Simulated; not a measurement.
## Levels of theory for Na3Sb (BiF3 type)

All numbers come from an electronic-structure code. (Calculated; non-magnetic; the phase may be known or hypothetical.)

Na3Sb built on the BiF3 prototype, relaxed with r2SCAN. It is cubic, Fm-3m (No. 225); conventional cell a = 7.462 Å, 25.97 Å³ an atom. Around Na lie 4 Na at 3.23 Å and 4 Sb at 3.23 Å; around Na lie 8 Na at 3.23 Å and 6 Sb at 3.73 Å; around Sb lie 14 Na at 3.23–3.73 Å.

```cif
data_structure
_symmetry_space_group_name_H-M 'Fm-3m'
_symmetry_Int_Tables_number 225
_cell_length_a 7.4617
_cell_length_b 7.4617
_cell_length_c 7.4617
_cell_angle_alpha 90.000
_cell_angle_beta 90.000
_cell_angle_gamma 90.000
_cell_volume 415.44
loop_
_atom_site_label
_atom_site_type_symbol
_atom_site_symmetry_multiplicity
_atom_site_Wyckoff_symbol
_atom_site_fract_x
_atom_site_fract_y
_atom_site_fract_z
_atom_site_occupancy
Na1 Na 8 c 0.25000 0.75000 0.75000 1
Na2 Na 4 b 0.50000 0.00000 0.00000 1
Sb1 Sb 4 a 0.00000 0.00000 0.00000 1
```

Relaxed lattice by functional, symmetry kept:

| functional | k mesh | a (Å) | volume (Å³/atom) |
| --- | --- | --- | --- |
| PBE | 6×6×6 | 7.531 | 26.69 |
| r2SCAN | 6×6×6 | 7.462 | 25.97 |
| PBEsol | 6×6×6 | 7.448 | 25.82 |
| LDA | 6×6×6 | 7.304 | 24.35 |
| HSE06 | 4×4×4 | 7.475 | 26.10 |

On this one geometry the levels give:

| level | k mesh | gap (eV) | kind | edges | least direct gap (eV) | rough cost |
| --- | --- | --- | --- | --- | --- | --- |
| LDA | 6×6×6 | 0.35 | direct | Γ | 0.35 | 4 core-seconds |
| PBE | 6×6×6 | 0.50 | direct | Γ | 0.50 | 6 core-seconds |
| PBE+SOC | 6×6×6 | 0.32 | direct | Γ | 0.32 | 24 core-seconds |
| r2SCAN | 6×6×6 | 1.14 | direct | Γ | 1.14 | 9 core-seconds |
| r2SCANh | 4×4×4 | 1.50 | direct | Γ | 1.50 | 2.2 core-minutes |
| HSE06 | 4×4×4 | 1.09 | direct | Γ | 1.09 | 110 core-seconds |
| HSE06+SOC | 4×4×4 | 0.90 | direct | Γ | 0.90 | 9 core-minutes |
| DDH-PBE0 | 4×4×4 | 0.92 | direct | Γ | 0.92 | 3 core-minutes |
| PBE0 | 4×4×4 | 1.69 | direct | Γ | 1.69 | 100 core-seconds |
| LC-ωPBE | 4×4×4 alone | 5.19 | indirect | Γ → X | 5.23 | 60 core-seconds |

PBE, PBE+SOC, HSE06+SOC: smearing of 0.02 eV; the others have fixed occupations.
Wave cutoffs: 420 eV, 500 eV (r2SCAN, r2SCANh).
A mesh marked alone had no extra points solved.
Costs come from shared machines and give only the order; PBE's includes the band path. The runs had 2 threads of Arm Neoverse V1, with other jobs on the host.

The HSE06 gap is direct at Γ: 1.09 eV. Spin-orbit coupling changes the PBE gap by -0.173 eV, to 0.32 eV; at Γ the threefold valence level splits into a fourfold and a twofold level 0.56 eV apart, the fourfold one on top. Spin-orbit coupling changes the HSE06 gap by -0.194 eV, to 0.90 eV; at Γ the threefold valence level splits into a fourfold and a twofold level 0.61 eV apart, the fourfold one on top.

r2SCAN covers 108 % of the step from PBE to HSE06, while HSE06 needs about 12 times r2SCAN's rough cost (on a coarser mesh). For gaps to 0.1 eV, spin-orbit coupling (up to 0.194 eV on HSE06's least or direct gap) has to be included. The levels disagree on the kind of gap: direct with LDA, PBE, PBE+SOC, r2SCAN, r2SCANh, HSE06, HSE06+SOC, DDH-PBE0, PBE0; indirect with LC-ωPBE.

r2SCAN (ground state on 6×6×6): ε∞: 8.04 in all directions. Born charges, averaged over directions: Na +0.86 to +1.37, Sb -3.10 e. PBE (ground state on 6×6×6): ε∞: 10.65 in all directions. Born charges, averaged over directions: Na +0.89 to +1.44, Sb -3.23 e.

Only the levels marked +SOC include spin-orbit coupling.
